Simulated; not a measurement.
Theory: DFT PBE, scalar-relativistic, plane waves, PAW. Several structures of Si2Br were relaxed, and the powder pattern of one of them was computed from 10° to 70° in 2θ (λ = 1.5406 Å; lines under 1 % are left out).

Cu Kα1 powder pattern (kinematic, no thermal factors).
```csv
2θ (°),relative intensity
11.75,4
14.13,27
14.83,27
21.43,61
22.82,41
23.62,5
25.65,53
26.64,60
26.85,100
27.24,24
28.48,3
31.43,4
31.77,6
32.42,3
33.01,22
33.40,9
35.77,28
36.73,17
37.08,1
37.89,18
40.49,2
40.77,7
41.29,3
41.87,15
42.79,5
43.30,9
43.65,6
43.93,9
45.55,4
46.40,18
46.61,15
46.93,31
48.34,1
48.75,2
48.98,2
49.23,2
49.45,3
49.47,27
49.76,1
51.06,14
51.49,6
51.65,11
52.31,8
52.46,4
52.60,4
54.04,4
54.30,16
54.34,4
54.87,2
55.48,3
55.74,5
57.16,2
57.33,2
57.63,4
58.01,8
58.37,3
58.94,2
59.64,1
59.93,12
60.72,4
62.31,3
62.68,12
62.83,4
63.25,1
63.83,1
64.00,5
65.33,5
65.59,4
66.51,3
66.74,2
67.05,3
67.07,4
67.79,2
67.88,9
69.50,2
69.96,1
```

Question: Which structure gives it?
A.

Space group P2_1/m (No. 11). a = 6.701 Å, b = 3.911 Å, c = 8.052 Å, α = 90.00°, β = 110.82°, γ = 90.00°
```tsv
atom	site	symmetry	x	y	z
Si	2e	m	0.4104	0.7500	0.9848
Si	2e	m	0.8996	0.2500	0.9429
Br	2e	m	0.8248	0.2500	0.6468
```

B.

Space group F-43m (No. 216). a = 6.417 Å, b = 6.417 Å, c = 6.417 Å, α = 90.00°, β = 90.00°, γ = 90.00°
```tsv
atom	site	symmetry	x	y	z
Si	4c	-43m	0.2500	0.2500	0.2500
Si	4b	-43m	0.5000	0.0000	0.0000
Br	4a	-43m	0.0000	0.0000	0.0000
```

C.

Space group P6/mmm (No. 191). a = 3.991 Å, b = 3.991 Å, c = 4.957 Å, α = 90.00°, β = 90.00°, γ = 120.00°
```
atom  site  symmetry       x       y       z
  Si    2d      -6m2  0.3333  0.6667  0.5000
  Br    1a     6/mmm  0.0000  0.0000  0.0000
```

Answer: A. Its strongest line, at 2θ = 26.85°, has d = λ/(2 sin θ) = 3.317 Å and is the (1 1 0) reflection of the conventional P2_1/m cell with a = 6.701 Å, b = 3.911 Å, c = 8.052 Å, β = 110.8°. The others have their strongest lines at 39.7° (B); 31.5° (C).

The cells needn't be stable.
